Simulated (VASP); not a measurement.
# AlN: molecular dynamics with the cell free or held by constraints

AlN, F-43m (no. 216), 8 atoms in the cell. PBE, constrained or biased molecular dynamics; PAW potentials Al, N (PBE set).

| Held coordinates | Spread of the volume (Å³) | Time (s) |
|---|---|---|
| none | 0.14 | 444 |
| volume held, shape free | 0.00 | 453 |
| angles held, lengths free | 1.14 | 436 |
| lengths in step, angles held | 0.26 | 618 |

Limits: each run has its own random start, so only a spread that vanishes tells of a constraint; the run is only 0.12 ps long, so its averages are rough.

## Input of the first row

INCAR:
```
PREC     = Normal         # precision mode
EDIFF    = 1E-5           # SCF threshold, eV
LREAL    = False          # projectors in reciprocal space
ALGO     = Normal         # electronic algorithm
NELMIN   = 4            
ISYM     = 0            
LWAVE    = False          # write WAVECAR
LCHARG   = False          # write CHGCAR
IBRION   = 0              # ionic algorithm
ISIF     = 3              # what is computed and relaxed
TEBEG    = 300          
POTIM    = 2.0            # step
RANDOM_SEED= 130332 0 0   
ENCUT    = 540            # plane-wave cutoff, eV
ISMEAR   = 0              # smearing method
SIGMA    = 0.05           # smearing width, eV
MDALGO   = 3            
LANGEVIN_GAMMA= 10 10        
LANGEVIN_GAMMA_L= 10           
PMASS    = 1000         
NSW      = 60             # ionic steps
```

KPOINTS:
```
k-points
0
Gamma
  4 4 4
```

POSCAR:
```
AlN
1.0
    4.3679871192      0.0000000000      0.0000000000
    0.0000000000      4.3679871192      0.0000000000
    0.0000000000      0.0000000000      4.3679871192
Al N
4 4
Direct
    0.0000000000      0.0000000000      0.0000000000
    0.0000000000      0.5000000000      0.5000000000
    0.5000000000      0.0000000000      0.5000000000
    0.5000000000      0.5000000000      0.0000000000
    0.2500000000      0.2500000000      0.7500000000
    0.2500000000      0.7500000000      0.2500000000
    0.7500000000      0.2500000000      0.2500000000
    0.7500000000      0.7500000000      0.7500000000
```

Commands:
```
cat potpaw_PBE.64/Al/POTCAR potpaw_PBE.64/N/POTCAR > POTCAR
mpirun -np 4 vasp_std > vasp.out
```

ICONST of row 4:
```
LA 1 2 0
LA 1 3 0
LA 2 3 0
LR 1 0
LR 2 0
LR 3 0
S 1.0 0.0 0.0 0.0 0.0 0.0 0
S 0.0 1.0 0.0 0.0 0.0 0.0 0
S 0.0 0.0 1.0 0.0 0.0 0.0 0
S 0 0 0 1 -1 0 0
S 0 0 0 1 0 -1 0
```

VASP 6.6.1 took 444 s on 4 cores (Intel Xeon Platinum 8375C @ 2.90GHz (Ice Lake)), a shared host.
